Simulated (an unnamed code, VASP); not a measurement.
# Cross-check of MgO between VASP and the unnamed code

Wanted: the spread between two codes on one cell, functional and k mesh. The cell is taken from a series of runs on this material, whose earlier steps may have relaxed, scaled, displaced or heated it; both programs get it as it stands.

Main program and level: unnamed code; plane waves, with VASP 6.6.1 beside it; HSE06.

### Step 1. The structure

The cell holds 2 atoms: 1 Mg and 1 O. Its edges and angles: a = 3.276 Å, b = 3.276 Å, c = 23.200 Å, α = 90.0°, β = 90.0°, γ = 120.0°. Vacuum lies along c.

### Step 2. The unnamed code: single point, HSE06

The unnamed code runs on its default PAW (the set named soft_2) files.

With cell and atoms fixed, the geometry can't cause a difference; cores, projectors, grids and the points listed under the comparison can.

input.yaml reads:

```yaml
crystal:
  lattice:
    - [3.2759361745, 0.0, 0.0]
    - [-1.6379680872, 2.8370439483, 0.0]
    - [0.0, 0.0, 23.2]
  atoms:
    - { symbol: Mg, position: [0.3333333333, 0.6666666667, 0.5] }
    - { symbol: O, position: [0.6666666667, 0.3333333333, 0.5] }
  periodic: [true, true, false]
kpoints:
  mp_grid: { grid: [6, 6, 1] }
  band_path:
    path: [[0.0, 0.0, 0.0], [0.5, 0.0, 0.0], [0.3333333333, 0.3333333333, 0.0]]
    npoints: 1
hamiltonian:
  xc: hse06
scf:
  occupations: { method: fixed }
  n_extra_bands: 4
output:
  eigenvalues: true
  write_density: true
  write_potential: true
  elf: true
  volumetric_format: npy
```

Run with:

```console
$ dft run input.yaml --threads 4 --pin off --max-ram 17510MiB --backend cpu --events-out ev --progress --plain --runs-dir out
```

Numbers of over 12 decimals in the logs are rounded to 6 here.

The log of the run:

```text
scf.n_extra_bands = 4 over 8 filled bands (N_el = 16.0): the run solves 12 bands
Engine: dft, aarch64-unknown-linux-gnu
Pseudopotentials: kind: paw
Pseudopotential: Mg, paw, valence charge 10, recommended cutoff 420 eV (normal), Mg.paw
Pseudopotential: O, paw, valence charge 6, recommended cutoff 420 eV (normal), O.paw
Functional definition: HSE06
  parameter a = 0.25
  parameter omega = 0.11/bohr
  exchange = pbe_x - a*pbe_x_sr(omega) + a*exact_x_sr(omega)
  correlation = pbe_c
davidson cushion auto → on  (no smearing: the cushion is to keep the highest requested band from converging to the state above it; pin scf.eigensolver.cushion to override)
Crystal: 2 atoms, lattice volume = 215.620 Å³
Basis set: ecut = 420 eV, 4313 PW (Γ)
Bands: 12, of which v1, the nominal top of the filled ones, is band 8 counted from 1 (7 counted from 0)
Symmetry: 12 space group operations
Space group: P-6m2 (ITA 187), of the structure as read, at distance tolerance 6.0e-5 Å
k-points: 7 of 36 (time reversal used)
Non-local potential: Mg, projectors of the file, l = 0: 3, l = 1: 2, l = 2: 1
Non-local potential: O, projectors of the file, l = 0: 2, l = 1: 2, l = 2: 1
PAW form: soft (Blöchl's): semilocal exchange-correlation on the pseudo side does not see the compensation charge
PAW frozen core: Mg, regenerated for the run's functional, and the local potential with it (the file was generated under x = pbe(κ = 0.804, μ = 0.219515), c = pbe(β = 0.066725))
PAW frozen core: O, regenerated for the run's functional, and the local potential with it (the file was generated under x = pbe(κ = 0.804, μ = 0.219515), c = pbe(β = 0.066725))
PAW one-centre angular grid: Mg, 110 points (default); XC on 96 Gauss nodes
PAW one-centre angular grid: O, 110 points (default); XC on 96 Gauss nodes
Initial density: superposition of atomic densities (neutral atoms: chi_scale 0, normalization atom), corrected by the library's trained network
Initial wavefunctions: pseudopotential atomic-orbital guess
Functional: x = pbe(κ = 0.804, μ = 0.219515), c = pbe(β = 0.066725), warm-up for x = pbe(κ = 0.804, μ = 0.219515) + 0.25 (exact − pbe) at short range (hse, ω = 0.207870 Å⁻¹), c = pbe(β = 0.066725); HSE06 as pw.x's `hse` composes it (authors' and Libxc's form: `xc: wpbeh`)
SCF iter   1: F=—  HF=-2493.222366 eV  |F-HF|=—  |Δ(HF+E_count)|=         —  Δρ=8.56e-4  dr2=2.84e-3  ethr=1.77e-3  ⟨swp⟩=13.6  Hψ=547  notcnv=0
preconditioner: auto → none  [insulator: Δε(μ)=3.445 eV  Ē_g=11.686 eV  n_scr=12 (ndim 8)  ℏωp=7.2 eV  f_vac=0.818]
SCF iter   2: F=-2493.223490 eV  HF=-2493.222754 eV  |F-HF|=7.36e-4  |Δ(HF+E_count)|=   3.87e-4  Δρ=6.09e-4  dr2=7.84e-4  ethr=1.77e-5  ⟨swp⟩=4.4  Hψ=277  notcnv=0  defer=8
SCF 1 stopped early in 2 iterations: F = -2493.223490 eV  dr2 = 7.84e-4
  greatest PAW one-centre occupation: 1.000 electrons in one spin orbital (limit 2), on the Mg atom at site 0 (counted from 0), in its partial waves of l = 1
Initial density: handed on by an earlier stage of this run
Initial wavefunctions: those handed on with the density
Functional: x = pbe(κ = 0.804, μ = 0.219515) + 0.25 (exact − pbe) at short range (hse, ω = 0.207870 Å⁻¹), c = pbe(β = 0.066725); HSE06 as pw.x's `hse` composes it (authors' and Libxc's form: `xc: wpbeh`)
Exchange kernel: α = 0.2500, screened, ω = 0.2079 Å⁻¹, Wigner–Seitz truncation, v(0) = 1045.0241 eV·Å³, q-mesh 6×6×1, nearest image of the exchange supercell L = 19.66 Å, pair-density grid 15×15×120, without the augmentation charges, whose exchange is taken in its separable form by FFT convolution over the k-point mesh (sized by the pseudopotential files, 20×20×160 at the most), smooth part of the exact exchange by density-matrix convolution
Frozen-core exchange: fock
SCF iter   1: F=—  HF=-2493.329739 eV  |F-HF|=—  |Δ(HF+E_count)|=         —  Δρ=2.95e-3  dr2=2.51e-2  ethr=4.90e-5  ⟨swp⟩=7.1  Hψ=428  notcnv=0
preconditioner: auto → none  [insulator: Δε(μ)=5.043 eV  Ē_g=13.655 eV  n_scr=12 (ndim 8)  ℏωp=7.1 eV  f_vac=0.819]
SCF iter   2: F=—  HF=-2493.323931 eV  |F-HF|=—  |Δ(HF+E_count)|=   5.81e-3  Δρ=2.32e-3  dr2=7.46e-3  ethr=4.90e-5  ⟨swp⟩=4.1  Hψ=282  notcnv=0
SCF iter   3: F=—  HF=-2493.322573 eV  |F-HF|=—  |Δ(HF+E_count)|=   1.36e-3  Δρ=6.04e-4  dr2=1.17e-3  ethr=3.23e-5  ⟨swp⟩=3.3  Hψ=251  notcnv=0
SCF iter   4: F=—  HF=-2493.326341 eV  |F-HF|=—  |Δ(HF+E_count)|=   3.77e-3  Δρ=4.12e-4  dr2=4.34e-4  ethr=4.69e-6  ⟨swp⟩=4.3  Hψ=281  notcnv=0  defer=12
iter 5 solved again at ethr=2.04e-7 eV; its pass at ethr=2.61e-6 eV (dr2=3.26e-5 eV) is discarded
SCF iter   5: F=—  HF=-2493.326282 eV  |F-HF|=—  |Δ(HF+E_count)|=   5.95e-5  Δρ=1.18e-4  dr2=3.36e-5  ethr=2.04e-7  ⟨swp⟩=4.9  Hψ=499  notcnv=0  defer=11
SCF iter   6: F=-2493.326279 eV  HF=-2493.326279 eV  |F-HF|=3.22e-7  |Δ(HF+E_count)|=   2.47e-6  Δρ=1.64e-5  dr2=2.50e-6  ethr=2.00e-7  ⟨swp⟩=3.9  Hψ=254  notcnv=0  defer=28
SCF 2 stopped early in 6 iterations: F = -2493.326279 eV  dr2 = 2.50e-6
hybrid outer 1: dexx = +3.956e-3 eV, tail = 3.79e-5 eV
Exchange kernel: α = 0.2500, screened, ω = 0.2079 Å⁻¹, Wigner–Seitz truncation, v(0) = 1045.0241 eV·Å³, q-mesh 6×6×1, nearest image of the exchange supercell L = 19.66 Å, pair-density grid 15×15×120, without the augmentation charges, whose exchange is taken in its separable form by FFT convolution over the k-point mesh (sized by the pseudopotential files, 20×20×160 at the most), smooth part of the exact exchange by density-matrix convolution
Frozen-core exchange: fock
SCF iter   1: F=—  HF=-2493.326256 eV  |F-HF|=—  |Δ(HF+E_count)|=         —  Δρ=4.90e-5  dr2=2.36e-6  ethr=1.19e-6  ⟨swp⟩=3.6  Hψ=215  notcnv=0
preconditioner: auto → none  [insulator: Δε(μ)=4.826 eV  Ē_g=13.494 eV  n_scr=12 (ndim 8)  ℏωp=7.2 eV  f_vac=0.826]
iter 2 solved again at ethr=8.30e-10 eV; its pass at ethr=1.42e-8 eV (dr2=1.33e-7 eV) is discarded
SCF iter   2: F=—  HF=-2493.326256 eV  |F-HF|=—  |Δ(HF+E_count)|=   3.44e-7  Δρ=9.57e-6  dr2=1.62e-7  ethr=8.30e-10  ⟨swp⟩=2.9  Hψ=522  notcnv=0  defer=4
SCF iter   3: F=-2493.326256 eV  HF=-2493.326256 eV  |F-HF|=6.98e-9  |Δ(HF+E_count)|=   3.22e-8  Δρ=2.18e-6  dr2=2.84e-8  ethr=8.30e-10  ⟨swp⟩=4.3  Hψ=265  notcnv=0
SCF 3 converged in 3 iterations: F = -2493.326256 eV  dr2 = 2.84e-8
hybrid outer 2: dexx = +3.854e-7 eV, tail = 6.97e-8 eV, Δε = 2.42e-3 eV (about 1.83e-4 eV left of the loop's levels)
NSCF: frozen V_eff on 3 k-points
WARN: The output density's exchange-correlation potential varies sharply where the density is thin. Do not read a vacuum level from v_tot or v_xc, or from such a field of the output density. On a cell that repeats whose density bears no net charge and no dipole along the vacuum's axis use v_es (v_loc + v_h of the components); under efield.dipole_correction with no amplitude use v_es + v_field, which holds any externa [...]
hybrid SCF converged: 2 outer / 9 inner (+2 warm-up), last move |dexx| = 3.85e-7 eV, tail = 6.97e-8 eV
Stability not checked: this state was not tested for a lower state beside it, because the functional holds exact exchange (a hybrid, or Hartree-Fock), whose exchange loop this test does not read (fock_operator; see scf.lower_state_search)
Free energy (F): -2493.326256 eV
Frozen-core exchange: fock
Harris-Foulkes:  -2493.326256 eV  (|F-HF|=6.98e-9)
Internal energy: -2493.326256 eV  (E = F + TS)
E sigma→0 (E₀):  -2493.326256 eV
Fermi energy:    -6.556410 eV
--- Per-component energies (eV) ---
  E_band       = -543.049639
  E_kinetic    = 254.092101
  E_local      = -15096.782531  (includes V_loc(G=0)·N_el)
  E_nonlocal   = 141.489010
  E_hartree    = 7200.479879
  E_xc         = -83.733156
  E_vxc        = -106.150572  (∫ρ·V_xc dr)
  E_exx        = -71.182744  (= α·E_x^exact, valence–valence)
  E_paw        = -398.670132  (= ΣΔE_a)
  E_vpaw       = 5.706299  (= ΣTr[D̂ρ^β])
  E_aug_tail   = 0.002457  (compensation charges beyond the density's cutoff)
  E_ewald      = 5561.040401
  E_core_change = -0.061541  (= ΣΔE_core)
  E_smearing   = -0.000000  (= −TS)
  E_closure    = -0.000000  (closes the sum)
  Σ components = -2493.326256   (vs F -2493.326256, Δ=0.00e0)
--- Band table (eV; the first three rows and the last of 7) ---
  k-point 0: bands = [... 4 lower, -23.3708, -7.5336, -6.9059, -6.9059, -1.7293, -0.3406, 0.3066, 0.6986]
  k-point 1: bands = [... 4 lower, -23.2541, -7.5622, -7.3356, -6.9701, -0.9935, 0.0952, 0.8584, 1.1719]
  k-point 2: bands = [... 4 lower, -23.0127, -8.5923, -7.0941, -6.9036, 0.7180, 1.3001, 2.4406, 2.5851]
  k-point 6: bands = [... 4 lower, -22.8286, -8.3552, -8.2424, -6.5564, 3.7117, 4.1540, 4.3275, 4.3729]
  the weakly bound empty levels are not read free of the cell's end (exact_exchange)
```

Wall time 22 s (4 threads of Arm Neoverse V1, shared host); peak memory 1.9 GiB.

In the SCF lines HF is the Harris–Foulkes energy and dr2 the Hartree energy of the density residual, in eV; the loop may stop once dr2 is under the threshold and the program's other checks hold. Hψ counts applications of the Hamiltonian.

### Step 3. VASP: single point, HSE06

The same cell, functional and mesh now go to VASP, with its own data sets.

Lines of VASP's logs that name or quote its potential files are left out.

The run reads the wave functions of an earlier VASP run, which isn't shown here.

INCAR reads:

```
SYSTEM = MgO
PREC = Accurate
ENCUT = 520
EDIFF = 1E-06
NELM = 100
ISMEAR = 0
SIGMA = 0.01
LREAL = .FALSE.
ALGO = Normal
LHFCALC = .TRUE.
AEXX = 0.25
GGA = PE
HFSCREEN = 0.208
LASPH = .TRUE.
NBANDS = 10
PRECFOCK = Fast
LORBIT = 11
LWAVE = .FALSE.
LCHARG = .FALSE.
KPAR = 4
NCORE = 2
ISIF = 2
LDIPOL = .TRUE.
IDIPOL = 3
DIPOL = 0.5 0.5 0.5
LVHAR = .TRUE.
```

POSCAR reads:

```
MgO
1.0
    3.2759361745      0.0000000000      0.0000000000
   -1.6379680872      2.8370439483      0.0000000000
    0.0000000000      0.0000000000     23.2000000000
Mg O
1 1
Direct
    0.3333333333      0.6666666667      0.5000000000
    0.6666666667      0.3333333333      0.5000000000
```

KPOINTS reads:

```
Automatic mesh
0
Gamma
6 6 1
0 0 0
```

The projector-augmented-wave data sets are Mg and O (PBE family, release 64).

Run with:

```console
$ mpirun -np 8 vasp_std
```

The log of the run:

```text
[banner, memory and clock lines left out]
running    8 mpi-ranks, on    1 nodes
 distrk:  each k-point on    2 cores,    4 groups
 distr:  one band on    2 cores,    1 groups

 POSCAR found type information on POSCAR MgO
 POSCAR found :  2 types and       2 ions
 LDA part: xc-table for (Slater+PW92), standard interpolation
 found WAVECAR, reading the header
 POSCAR, INCAR and KPOINTS ok, starting setup
 FFT: planning ... GRIDC
 FFT: planning ... GRID_SOFT
 FFT: planning ... GRID
 reading WAVECAR
 the WAVECAR file was read successfully
 initial charge from wavefunction
 entering main loop
       N       E                     dE             d eps       ncg     rms          rms(c)
DAV:   1    -0.131764648351E+02   -0.13176E+02   -0.39172E-01   164   0.402E+00    0.357E-01
DAV:   2    -0.131751046052E+02    0.13602E-02   -0.78059E-03   160   0.631E-01    0.233E-01
DAV:   3    -0.131740412965E+02    0.10633E-02   -0.31479E-03   176   0.259E-01    0.174E-01
DAV:   4    -0.131736439647E+02    0.39733E-03   -0.16934E-04   184   0.119E-01    0.100E-01
DAV:   5    -0.131734583016E+02    0.18566E-03   -0.11395E-04   180   0.104E-01    0.505E-02
DAV:   6    -0.131733763230E+02    0.81979E-04   -0.25010E-05   180   0.446E-02    0.292E-02
DAV:   7    -0.131733362196E+02    0.40103E-04   -0.14364E-05   196   0.236E-02    0.189E-02
DAV:   8    -0.131733179439E+02    0.18276E-04   -0.58386E-06   190   0.156E-02    0.126E-02
DAV:   9    -0.131733101187E+02    0.78252E-05   -0.24352E-06   158   0.110E-02    0.855E-03
DAV:  10    -0.131733077157E+02    0.24031E-05   -0.12948E-06   170   0.741E-03    0.625E-03
DAV:  11    -0.131733082169E+02   -0.50128E-06   -0.76999E-07   166   0.504E-03
   1 F= -.13173308E+02 E0= -.13173308E+02  d E =-.114345E-44
```

From OUTCAR (step 3):

```text
ion  position               nearest neighbor table
   1  0.333  0.667  0.500-   2 1.89   2 1.89   2 1.89
   2  0.667  0.333  0.500-   1 1.89   1 1.89   1 1.89

  LATTYP: Found a hexagonal cell.
 ALAT       =     3.2759361745
 C/A-ratio  =     7.0819450576

 Subroutine GETGRP returns: Found 12 space group operations
 (whereof 12 operations were pure point group operations)

The static configuration has the point symmetry D_3h.

 Found      7 irreducible k-points:

   k-points           NKPTS =      7   k-points in BZ     NKDIM =     36   number of bands    NBANDS=     10

   dimension x,y,z NGX =    24 NGY =   24 NGZ =  180
   dimension x,y,z NGXF=    48 NGYF=   48 NGZF=  360

   ENCUT  =  520.0 eV  38.22 Ry    6.18 a.u.   6.09  6.09 43.14*2*pi/ulx,y,z

   NELECT =       8.0000    total number of electrons

 k-points in reciprocal lattice and weights: Automatic mesh
   0.00000000  0.00000000  0.00000000       0.028
   0.16666667 -0.00000000  0.00000000       0.167
   0.33333333 -0.00000000  0.00000000       0.167
   0.50000000 -0.00000000  0.00000000       0.083
   0.16666667  0.16666667  0.00000000       0.167
   0.33333333  0.16666667  0.00000000       0.333
   0.33333333  0.33333333  0.00000000       0.056

  exchange ACFDT corr.  =         0.00000000  see jH, gK, PRB 81, 115126

 dipolmoment           0.000000      0.000000     -0.000000 electrons x Angstroem

 average (electrostatic) potential at core
       1 -38.2424       2 -70.5145

 E-fermi :  -5.8278

 k-point     1 :       0.0000    0.0000    0.0000
  band No.  band energies     occupation
      1     -22.7448      2.00000
      2      -6.9079      2.00000
      3      -6.2797      2.00000
      4      -6.2797      2.00000
      5      -1.1129      0.00000
      6       0.1681      0.00000
      7       0.4398      0.00000
      8       1.0621      0.00000
      9       1.1603      0.00000
    ...

 k-point     2 :       0.1667   -0.0000    0.0000
  band No.  band energies     occupation
      1     -22.6364      2.00000
      2      -6.9403      2.00000
      3      -6.7090      2.00000
      4      -6.3454      2.00000
      5      -0.3788      0.00000
      6       0.6214      0.00000
      7       0.9717      0.00000
      8       1.5298      0.00000
      9       1.7234      0.00000
    ...

 k-point     3 :       0.3333   -0.0000    0.0000
  band No.  band energies     occupation
      1     -22.4114      2.00000
      2      -7.9759      2.00000
      3      -6.4722      2.00000
      4      -6.2746      2.00000
      5       1.3294      0.00000
      6       1.8771      0.00000
      7       2.5395      0.00000
      8       2.9273      0.00000
      9       3.3143      0.00000
    ...

  Total       -0.0962173     -0.0962173      0.0100763     -0.0000000     -0.0000000     -0.0000000
  in kB       -0.7149476     -0.7149476      0.0748725     -0.0000000     -0.0000000     -0.0000000
  external PRESSURE =      -0.4516742 kB  Pullay stress =       0.0000000 kB

  energy-cutoff  :      520.00
  volume of cell :      215.62
      direct lattice vectors                 reciprocal lattice vectors
     3.275936174  0.000000000  0.000000000     0.305256252  0.176239780  0.000000000
    -1.637968087  2.837043948  0.000000000     0.000000000  0.352479559  0.000000000
     0.000000000  0.000000000 23.200000000     0.000000000  0.000000000  0.043103448

 POSITION                                       TOTAL-FORCE (eV/Angst)
 -----------------------------------------------------------------------------------
     -0.00000      1.89136     11.60000         0.000000      0.000000      0.000000
      1.63797      0.94568     11.60000        -0.000000      0.000000      0.000000
 -----------------------------------------------------------------------------------
    total drift:                                0.000006     -0.000004     -0.000000

  FREE ENERGIE OF THE ION-ELECTRON SYSTEM (eV)
  ---------------------------------------------------
  free  energy   TOTEN  =       -13.1733082169 eV

  energy  without entropy=      -13.1733082169  energy(sigma->0) =      -13.17330822

 vacuum level on the upper side and lower side of the slab         0.716         0.716

 total charge
# of ion       s       p       d       tot
------------------------------------------
    1        0.174   0.196   0.080   0.451
    2        1.551   3.558   0.000   5.109
--------------------------------------------------
tot          1.725   3.755   0.080   5.560

[... 3 further parts left out ...]
```

The k-mesh is coarse for exact exchange; levels may shift by about 0.1 eV on a finer one.

### Step 4. Comparison

Known differences besides the potentials themselves: exact exchange at q = 0 is treated differently, which shows on coarse meshes; VASP keeps PBE cores, the unnamed code makes them for the functional; fixed occupations in the unnamed code, narrow Gaussian smearing in VASP; the unnamed code cuts the interaction across the vacuum, VASP repeats the sheet with a dipole correction (LDIPOL); the data sets hold 16 valence electrons in the unnamed code (on its default PAW (the set named soft_2) files) and 8 in VASP; the cutoff is 420 eV in the unnamed code and 520 eV in VASP; VASP takes a coarser grid for exact exchange (PRECFOCK = Fast). Total energies have different zeros and are not compared.

Compared:

```csv
quantity,unnamed code,VASP,difference
gap on the k mesh (eV),4.827,4.813,+0.015
```

A gap on the mesh is an upper bound, since the band edges may lie between its points. Where the cell holds vacuum, a pressure given here is an average over it and none of the material.

### Step 5. Summary of results

| Quantity | Value |
| --- | --- |
| difference in gap on the k mesh (single point, HSE06) | 0.015 eV |

**Reading.** The difference in gap on the k mesh is 0.015 eV (single point, HSE06), within the 0.08 eV picked in this series as the mark of a large difference. The data sets hold unlike numbers of valence electrons (16 in the unnamed code and 8 in VASP), so part of the differences may come from the potentials. How closely two codes agree says nothing of how well the functional describes the real material.

[Lines on the potential files, build, host, timing and source positions are cut from VASP's logs without a mark.]

[Logs are printed without paths, hosts, clocks, repeated set-up lines and the standing remarks that a program may print on its own settings, such as how far it seeks lower states.]

[Hosts, paths, dates, database ids (printed as entryN), source tags and the programs' standing remarks are cut or masked in the printed files.]

[VASP runs that did not converge can be left out without a line of their own.]
